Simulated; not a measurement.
Suppose Cu₂Mo takes space group P4/mmm (No. 123), with Cu on 2f; Mo on 1c.

Level of theory: DFT PBE, scalar-relativistic, plane waves, PAW. Cutoff 420 eV, Γ-centred mesh, Gaussian smearing, no spin polarisation.

The zero of energy is the elements' standard structures at the same level; no fitted shifts are applied.

Question: Give the relaxed lattice parameters and positions.

Answer:

Space group P4/mmm (No. 123). a = 5.071 Å, b = 5.071 Å, c = 2.348 Å, α = 90.00°, β = 90.00°, γ = 90.00°
```json
{"atom": "Cu", "site": "2f", "symmetry": "mmm.", "x": "0.0000", "y": "0.5000", "z": "0.0000"}
{"atom": "Mo", "site": "1c", "symmetry": "4/mmm", "x": "0.5000", "y": "0.5000", "z": "0.0000"}
```

Around Cu lie 2 Cu at 2.35 Å and 2 Mo at 2.54 Å; Mo has 2 Mo at 2.35 Å and 4 Cu at 2.54 Å. Another local minimum with the same sites may exist.

Question: And its energy and gap?

Answer: The formation energy is +1.24 eV/atom and the gap on the 10×10×20 mesh of the 3-atom cell is 0 eV (a metal). The separate elements lie lower, so it is unstable against them.

The last run used Gaussian smearing of 0.10 eV. A structure relaxed within its symmetry needn't be a true minimum. Another cell of Cu2Mo relaxed alike, in I4/mcm, lies 0.56 eV/atom lower, so this cell isn't the stable form at this level.

Wall-clock times, where recorded: PBE single point (2 runs, 3 atoms), 2.6 to 16 s each; PBE cell relaxation (3 runs, 3 to 6 atoms), 36 s to 2.8 min each. They ran on one thread of AMD EPYC 7R43 (Zen 3). This isn't a like-for-like benchmark. The hosts were shared, and the program was a development build.
